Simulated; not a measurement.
Runs of the program on TiAs. It takes space group P4/mmm (No. 123, tetragonal). Conventional cell: a = 3.586 Å, b = 3.586 Å, c = 2.809 Å, α = 90.00°, β = 90.00°, γ = 90.00°. Ti (site symmetry 4/mmm) has 4 As at 2.54 Å and 2 Ti at 2.81 Å as nearest neighbours. As (site symmetry 4/mmm) has 4 Ti at 2.54 Å and 2 As at 2.81 Å as nearest neighbours. The cell was built by a generator and needn't be a form met in nature.

```tsv
task	level	cell	smearing	gap on the mesh (eV)	pressure (GPa)	relaxed volume (Å³/atom)
relaxation of cell and atoms	PBE+D4	relaxed	fermi-dirac 0.05 eV	none	0.0	(a)
single point	PBE	as given	gaussian 0.026 eV	none	5.0	-
relaxation of cell and atoms	RPBE+D3(BJ)	relaxed	fermi-dirac 0.05 eV	none	0.0	14.60
relaxation of cell and atoms	revPBE+D4	relaxed	fermi-dirac 0.05 eV	none	0.0	(b)
relaxation of cell and atoms	PBEsol+D4	relaxed	fermi-dirac 0.05 eV	none	0.0	17.94
single point	PBE	as given	gaussian 0.027 eV	none	5.0	-
relaxation of cell and atoms	revPBE+D3(BJ)	relaxed	fermi-dirac 0.05 eV	none	0.0	(c)
relaxation of cell and atoms	RPBE+D4	relaxed	fermi-dirac 0.05 eV	none	0.0	18.43
relaxation of cell and atoms	PBEsol+D3(BJ)	relaxed	fermi-dirac 0.05 eV	none	0.0	17.43
single point	PBE	as given	gaussian 0.025 eV	none	5.0	-
single point	PBE	as given	gaussian 0.028 eV	none	5.0	-
relaxation of cell and atoms	PBE+D3(BJ)	relaxed	fermi-dirac 0.05 eV	none	0.0	18.17
```

Alike in all rows: potentials or basis built-in PAW; no spin polarisation; k mesh 8 × 8 × 9; cutoff (eV) 420.

Q: Estimate the missing entries.

A: (a) 18.52; (b) 18.48; (c) 17.72.

Caveats: the plane-wave basis is chosen anew once the cell has moved, so the energies of steps on either side of that aren't comparable (some runs); pairwise dispersion overbinds metals, which lowers pressure and volume (some runs); the PAW data sets come from PBE, with cores solved anew for the run's functional, which leaves a small shift of forces and pressure (some runs); the volume moved by over 15 % (some runs).

A k mesh can miss the band edges, and the runs leave out spin-orbit coupling on As.

A gap of «none» marks a metal or a gap under the smearing width.

Time and hardware: 12 timed runs behind this (inputs of 2 atoms) needed 1.5 to 10 s of wall time each (median 7.7 s), on 2 threads of Arm Neoverse V1. Among them: PBE single point (4 runs), 1.5 to 2.1 s each; PBEsol+D4 cell relaxation, 7.6 s; revPBE+D3(BJ) cell relaxation, 7.8 s; PBEsol+D3(BJ) cell relaxation, 8.6 s; RPBE+D4 cell relaxation, 8.9 s; RPBE+D3(BJ) cell relaxation, 10 s. Launch command: `dft run input.yaml --threads 2 --pin off --max-ram 5632MiB --backend cpu --events-out ev --progress --plain --runs-dir out`. Each time covers all that its run computed. The hosts were shared with other jobs. The program was a development build.
